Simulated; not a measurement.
## Pressure against volume in B3As4

The cell was found from a proposed guess, not taken from experiment.

All numbers below come from DFT PBE, scalar-relativistic, plane waves, PAW. Cutoff 420 eV, Γ-centred 6×6×6 mesh (7-atom cell), Gaussian smearing of 0.10 eV, no spin polarisation.

```cif
data_structure
_symmetry_space_group_name_H-M 'P 1'
_symmetry_Int_Tables_number 1
_cell_length_a 4.7690
_cell_length_b 4.7690
_cell_length_c 4.7690
_cell_angle_alpha 90.000
_cell_angle_beta 90.000
_cell_angle_gamma 90.000
_cell_volume 108.46
loop_
_atom_site_label
_atom_site_type_symbol
_atom_site_fract_x
_atom_site_fract_y
_atom_site_fract_z
_atom_site_occupancy
B1 B 0.50000 0.00000 0.50000 1
B2 B 0.00000 0.50000 0.50000 1
B3 B 0.50000 0.50000 0.00000 1
As1 As 0.75243 0.75243 0.24757 1
As2 As 0.24757 0.24757 0.24757 1
As3 As 0.75243 0.24757 0.75243 1
As4 As 0.24757 0.75243 0.75243 1
```

The cell was set to several volumes, with shape and atoms relaxed at each where symmetry leaves them free. Pressure is positive in compression, and energies count from the lowest row. No row has a gap on its mesh.

| row | V (Å³/atom) | P (GPa) | ΔE (meV/atom) |
| --- | --- | --- | --- |
| 1 | 13.635 | 15.14 | 78.7 |
| 2 | 14.100 | ? | ? |
| 3 | 14.565 | 6.44 | 17.5 |
| 4 | 15.030 | 2.98 | 4.1 |
| 5 | 15.494 | -0.01 | 0.0 |
| 6 | 15.959 | -2.58 | 4.0 |
| 7 | 16.424 | -4.80 | 14.9 |
| 8 | 17.044 | -7.30 | 38.6 |

**Question.** Find B = −V·ΔP/ΔV from rows 4 and 6 and from rows 1 and 3, and from the two its slope B′ and its value B0 at zero pressure.

**Answer.** Rows 4 and 6 give −(15.030 + 15.959)/2 × (-2.58 − (2.98))/(15.959 − 15.030) = 92.7 GPa at a mean pressure of 0.20 GPa. Rows 1 and 3 give −(13.635 + 14.565)/2 × (6.44 − (15.14))/(14.565 − 13.635) = 131.9 GPa at a mean pressure of 10.79 GPa. So B′ = (131.9 − 92.7)/(10.79 − (0.20)) = 3.70 and B0 = 92.7 − 3.70 × (0.20) = 92.0 GPa. A third-order Birch–Murnaghan fit to all the energies gives B0 = 92.5 GPa and B′ = 3.9.

**Question.** Estimate the pressure and energy of row 2.

**Answer.** From row 5, V0 = 15.494 × (1 + (-0.01)/92.0) = 15.492 Å³/atom. Murnaghan's form P = (B0/B′)·[(V0/V)^B′ − 1] gives (92.0/3.70) × [(15.492/14.100)^3.70 − 1] = 10.36 GPa; the computed pressure is 10.46 GPa, so the estimate is off by -0.10 GPa. The work of compression from row 3, with the mean of the two pressures, gives ΔE = 17.5 + (10.36 + 6.44)/2 × (14.565 − 14.100)/160.2 × 1000 = 41.9 meV/atom (1 eV/Å³ = 160.2 GPa); the computed value is 41.8 meV/atom.

An odd number of electrons in the primitive cell allows no gap without spin; a larger cell or a magnetic state could open one. The cell is a metal run without spin; a magnetic state may lie lower. All volumes keep the k mesh of the relaxed cell. A later test with randomly moved atoms came back to the same energy, though modes that don't fit the test's cell weren't probed.

The pressures and energies describe one smooth compression branch, with a bulk modulus near 92 GPa that rises as the cell shrinks. The same anharmonicity shows in the energies: for nearly equal volume changes about the minimum, compression costs 17.5 meV/atom and expansion 14.9. Shortening the B–As contacts brings steeply growing Pauli repulsion, whereas stretching them weakens the bonding more gradually.

The framework is a zincblende-like network with a quarter of the cation sites empty, and it is clearly softer than zincblende BAs. The missing B–As bonds are the probable main reason. Arsenic lone pairs point towards the vacant sites, but boron supplies too few electrons to fill them all, so the metallic character fits holes in As-derived valence states. How much these holes add to the softening can't be separated from the effect of the vacancies.

The energy minimum establishes balance against a uniform volume change only, and says nothing about whether the compound would resist decomposition into BAs and arsenic.

Wall-clock times with 7 atoms in the input, where recorded: PBE relaxation (7 runs), 20 to 35 s each; PBE cell relaxation (2 runs), 18 to 41 s each. They ran on one thread of Arm Neoverse V1. Launch command: `dft run input.yaml --threads 1 --pin off --max-ram 2560MiB --backend cpu --events-out ev --progress --plain --runs-dir out`. Each time covers all that its run computed. The hosts were shared, and the program was a development build.
